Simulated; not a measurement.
Wanted: the native input for a run.

```yaml
Task: single point
Functional: LDA
Potentials_or_basis: all-electron LAPW, scalar-relativistic
Cutoff: 292 eV (chosen from the basis error)
Basis_error_allowed: 0.002 eV/atom
k_mesh: 7 × 7 × 1
Occupations: fermi-dirac, width 0.05 eV
Spin: no spin polarisation
```

InRh, a sheet with vacuum:

```
In Rh
1.0
     4.42688    0.00000    0.00000
    -2.21344    3.83379    0.00000
     0.00000    0.00000   23.80000
In Rh
1 1
Cartesian
  0.0000 0.0000 7.0001
  2.2135 1.2779 7.0001
```

The cell was built by a generator and needn't be a form met in nature.

One way to write it, as run:

input.yaml

```yaml
crystal:
  lattice:
    - [4.42688, 0.0, 0.0]
    - [-2.21344, 3.83379, 0.0]
    - [0.0, 0.0, 23.8]
  atoms:
    - { symbol: In, position: [0.0, 0.0, 0.29412] }
    - { symbol: Rh, position: [0.66667, 0.33333, 0.29412] }
kpoints:
  mp_grid: { grid: [7, 7, 1] }
scf:
  occupations: { method: fermi_dirac, width: 0.05 }
hamiltonian:
  xc: lda
  pseudopotentials: { kind: all_electron, lapw: { basis_error: 0.002 } }
output:
  forces: true
  stress: true
  eigenvalues: true
```

Potentials or basis: all-electron LAPW, scalar-relativistic.

Launch:

```bash
$ dft run input.yaml --threads 4 --pin off --max-ram 12288MiB --backend cpu --events-out ev --progress --plain --runs-dir out
```

It gave:

```yaml
Work_function: 5.03 eV
```

Wall time 27 s on 4 threads of Intel(R) Xeon(R) Processor @ 2.50GHz (Skylake/Cascade Lake) (shared host), peak memory 0.94 GiB.
